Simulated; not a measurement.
The elements of this relaxed trial crystal are hidden behind letters.

```
lattice vectors (Å)
   3.7056    0.0000    0.0000
  -1.8528    3.2091    0.0000
   0.0000    0.0000    6.2393
fractional positions
X 0.3333 0.6667 0.0037
Z 0.6667 0.3333 0.5045
Q 0.3333 0.6667 0.3993
Q 0.6667 0.3333 0.8405
```

Level of theory: DFT PBE, scalar-relativistic, plane waves, PAW. Plane waves to 420 eV, a 12×12×6 mesh through Γ for the 4-atom cell and 0.01 eV Gaussian smearing; no spin polarisation.

| Item | Value |
| --- | --- |
| Space group | P3m1 (No. 156) |
| Conventional cell | a = 3.706 Å, c = 6.239 Å |
| Volume per atom | 18.55 Å³ |
| Density | 5.16 g/cm³ |
| Formation energy | +0.050 eV/atom |
| Gap on the 12×12×6 mesh of the 4-atom cell | 0.06 eV |

Energies are uncorrected and count from the elements' standard states at the same level.

Task: X is a p-block element of period 4, Z is a p-block element of period 2 and Q is a p-block element of period 4. Which elements are they?

Result: X = Ga, Z = B, Q = As, so the formula is GaBAs2. Density times volume gives a mean mass of 5.16 × 18.55/1.6605 = 57.6 u per atom, and this set has 57.6 u. Ga is surrounded by 4 As at 2.37–2.47 Å; B has 1 As at 2.10 Å and 3 As at 2.24 Å; As on its first site has 3 B at 2.24 Å and 1 Ga at 2.47 Å; 1 more site not described. Other sets within the hints have nearly the same mass, so mass alone doesn't settle it; this one was computed.

A structure relaxed within its symmetry needn't be a true minimum. Another cell of GaBAs2 relaxed alike, in P-4m2, lies 47 meV/atom lower, so this cell isn't the stable form at this level.

Wall time of the runs with 4 atoms in the input, where recorded: PBE single point, 4.8 s; PBE cell relaxation (3 runs), 36 to 85 s each. They ran on one thread of Intel Xeon Platinum 8259CL (Skylake/Cascade Lake). Launch command: `dft run input.yaml --threads 1 --pin off --max-ram 2560MiB --backend cpu --events-out ev --progress --plain --runs-dir out`. Each time covers all that its run computed. The hosts were shared, so the times are rough. The program was a development build.
